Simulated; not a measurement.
All numbers below come from DFT PBE, scalar-relativistic, plane waves, PAW. All cells share a 420 eV cutoff and Γ-centred k meshes spaced at most about 0.3 Å⁻¹ (about 0.25 or finer for metals, 2π included). No spin polarisation.

These are static total energies at zero pressure.

Two relaxed structures of Be₄ZnTe:

A. Space group P2_1 (No. 4), monoclinic, a = 3.950 Å, b = 5.826 Å, c = 7.636 Å, β = 104.0°. Be on its first site is surrounded by 5 Be at 2.15–2.29 Å, 3 Zn at 2.23–2.38 Å and 1 Be at 2.45 Å; around Be on its second site lie 3 Be at 2.15–2.34 Å, 2 Zn at 2.42–2.45 Å and 2 Te at 2.48–2.49 Å; Be on its third site is surrounded by 6 Be at 2.24–2.57 Å, 3 Zn at 2.33–2.46 Å and 1 Te at 2.73 Å; Zn has 8 Be at 2.23–2.46 Å and 2 Be at 2.60–2.66 Å; Te is surrounded by 4 Be at 2.47–2.51 Å and 1 Be at 2.73 Å; 1 more site not described.

B. Space group Cm (No. 8), monoclinic, a = 6.501 Å, b = 3.709 Å, c = 7.278 Å, β = 93.8°. Be on its first site has 6 Be at 2.11–2.30 Å, 1 Be at 2.44 Å and 3 Zn at 2.57–2.63 Å; Be on its second site is surrounded by 4 Be at 2.26–2.44 Å and 3 Te at 2.43 Å; Be on its third site has 7 Be at 2.11–2.33 Å and 3 Zn at 2.57–2.61 Å; around Zn lie 1 Be at 2.16 Å, 6 Be at 2.57–2.63 Å and 1 Te at 2.65 Å; around Te lie 3 Be at 2.43 Å, 1 Be at 2.64 Å and 1 Zn at 2.65 Å; 1 more site not described.

Question: Which would you expect to be lower, and how large is the difference?

Answer: B is lower, by 92 meV/atom. A has space group P2_1 (No. 4), 14.2 Å³/atom and no gap on its mesh; B has space group Cm (No. 8), 14.6 Å³/atom and no gap. Even the lower one lies +0.13 eV/atom against the reference forms of the elements (uncorrected), so neither is stable at this level. Origin: A and B, each invented, then shaken at random and relaxed again.

Spin–orbit coupling, which can matter for Te, is left out. Cells relaxed within their symmetry can be saddle points.
